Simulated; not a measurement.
Method: DFT PBE, scalar-relativistic, plane waves, PAW. All cells share a 420 eV cutoff and Γ-centred k meshes spaced at most about 0.3 Å⁻¹ (about 0.25 or finer for metals, 2π included). No spin polarisation.

These are static total energies at zero pressure.

Two forms of Hf2ZrGe2 were relaxed alike.

A.

```
CELL_PARAMETERS angstrom
7.20732 0.00000 0.00000
0.00000 7.20732 0.00000
0.00000 0.00000 3.70010
ATOMIC_POSITIONS crystal
Zr 0.00000 0.00000 0.00000
Zr 0.50000 0.50000 0.00000
Hf 0.17081 0.67081 0.50000
Hf 0.32919 0.17081 0.50000
Hf 0.82919 0.32919 0.50000
Hf 0.67081 0.82919 0.50000
Ge 0.37014 0.87014 0.00000
Ge 0.12986 0.37014 0.00000
Ge 0.62986 0.12986 0.00000
Ge 0.87014 0.62986 0.00000
```

B.

```
CELL_PARAMETERS angstrom
5.08145 -5.08638 0.00000
5.08145 5.08638 0.00000
0.00000 0.00000 3.71680
ATOMIC_POSITIONS crystal
Zr 0.32986 0.67014 0.50000
Zr 0.67014 0.32986 0.50000
Hf 0.00000 0.50000 0.00000
Hf 0.83010 0.83010 0.50000
Hf 0.16990 0.16990 0.50000
Hf 0.50000 0.00000 0.00000
Ge 0.86990 0.13010 0.00000
Ge 0.13010 0.86990 0.00000
Ge 0.63179 0.63179 0.00000
Ge 0.36821 0.36821 0.00000
```

Question: Which arrangement of the elements on these sites is preferred, and by what margin?

Answer: B is lower, by 22 meV/atom. The two share one framework of sites and differ in which element sits where. A has space group P4/mbm (No. 127), 19.2 Å³/atom and no gap on its mesh; B has space group Cmmm (No. 65), 19.2 Å³/atom and no gap. Counting Ge atoms around Hf and Zr (those within 1.25 times the shortest such distance or 1.15 times the sum of covalent radii; a slash parts the counts of unlike sites), A has Hf 6, Zr 4 and B has Hf 4/6, Zr 6. In A, Zr is surrounded by 4 Ge at 2.83 Å, 8 Hf at 3.25 Å and 2 Zr at 3.70 Å; around Hf lie 6 Ge at 2.75–2.86 Å and 4 Zr at 3.25 Å; Ge has 1 Ge at 2.65 Å, 6 Hf at 2.75–2.86 Å and 2 Zr at 2.83 Å. In B, around Zr lie 6 Ge at 2.75–2.87 Å, 4 Hf at 3.25 Å, 1 Zr at 3.46 Å, 2 Zr at 3.72 Å and 4 Hf at 3.77 Å; Hf on a site of symmetry 2/m has 4 Ge at 2.81–2.82 Å, 4 Zr at 3.25 Å and 4 Hf at 3.25 Å; around Ge on a site of symmetry m2m lie 1 Ge at 2.65 Å, 2 Zr at 2.75 Å and 6 Hf at 2.82–2.86 Å; 2 more sites not described. Both come from invented guesses.

For metals, differences of a few meV/atom aren't resolved. Spin–orbit coupling, which can matter for Hf, is left out. Cells relaxed within their symmetry can be saddle points.
